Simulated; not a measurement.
Theory: DFT PBE, scalar-relativistic, plane waves, PAW. Settings: cutoff 420 eV, Γ-centred meshes spaced at most about 0.3 Å⁻¹, and about 0.25 Å⁻¹ or finer for metals (2π included), Gaussian smearing. No spin polarisation in the final relaxations.

These are static total energies at zero pressure. All come from trial cells, and lower structures may exist.

Question: Which of these relaxed structures of Mo₂C₃ is the lowest in energy?
1.

Space group Amm2 (No. 38). a = 5.421 Å, b = 5.079 Å, c = 5.186 Å, α = 90.00°, β = 90.00°, γ = 90.00°
```json
{"atom": "Mo", "site": "4d", "symmetry": "m..", "x": "0.0000", "y": "0.2681", "z": "0.7606"}
{"atom": "C", "site": "4c", "symmetry": ".m.", "x": "0.2575", "y": "0.5000", "z": "0.4930"}
{"atom": "C", "site": "2b", "symmetry": "mm2", "x": "0.5000", "y": "0.5000", "z": "0.4929"}
```

2.

Space group P-62m (No. 189). a = 4.378 Å, b = 4.378 Å, c = 2.947 Å, α = 90.00°, β = 90.00°, γ = 120.00°
| atom | site | symmetry | x | y | z |
| --- | --- | --- | --- | --- | --- |
| Mo | 2c | -6.. | 0.3333 | 0.6667 | 0.0000 |
| C | 3g | m2m | 0.2137 | 0.2137 | 0.5000 |

Answer: 1. It has space group Amm2 (No. 38); the next, 2, with space group P-62m (No. 189), lies 153 meV/atom higher. Counting C atoms around Mo (those within 1.25 times the shortest such distance or 1.15 times the sum of covalent radii), the lowest has Mo 4 and the next has Mo 6. The lowest and the next both hold C–C units of three or more atoms. Even the lowest lies +0.89 eV/atom against the elements.

Cells relaxed within their symmetry can be saddle points. Some candidate types were left out of the draw beforehand, so a known form may be missing.

Cost: of two of the runs behind this (PBE cell relaxation; inputs of 5 atoms), the shorter needed 1.9 min of wall time and the longer 4.6 min, on one thread of Arm Neoverse V1. Launch command: `dft run input.yaml --threads 1 --pin off --max-ram 2560MiB --backend cpu --events-out ev --progress --plain --runs-dir out`. The hosts were shared with other jobs. The program was a development build.
